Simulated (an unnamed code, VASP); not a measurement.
## Cr in VASP and in the unnamed code

```
Cr
1.0
     4.23416    0.00000    0.00000
    -2.11708    3.66689    0.00000
     0.00000    0.00000    2.28774
Cr
3
Cartesian
  0.0000 0.0000 0.0000
  0.0000 2.4446 1.1439
  2.1171 1.2223 1.1439
```

Alike in both runs: functional PBE; k mesh 12 × 12 × 18; occupations gaussian, width 0.1 eV; no spin polarisation.

The unnamed code relaxed the structure, and its values are those at the end. VASP's run is a single point on that final structure, the one shown.

|  | VASP | unnamed code |
| --- | --- | --- |
| version | VASP 6.6.1 | unnamed code |
| potentials or method | VASP PAW PBE potentials, release 64 (Cr_pv) | scalar-relativistic, plane waves, PAW |
| plane-wave cutoff (eV) | 520 | 420 |
| valence electrons in the cell | 36 | 42 |

The unnamed code gave:

| Quantity | Value |
| --- | --- |
| gap on the k mesh at the Fermi level (eV) | none |
| pressure (GPa) | 0.0 |

Task: What did VASP give for the same quantities?

Result: gap on the k mesh at the Fermi level (eV): none; pressure (GPa): -0.4.

A gap of «none» marks a metal or a gap that the smearing closes. The functional is the same, so the differences come from potentials, cutoffs and numerics. The two sets of potentials don't hold the same shells in valence.

Caveats: the run has no spin polarisation. Spin polarisation is off, so any magnetic state and its effect on volume and gap are missing.
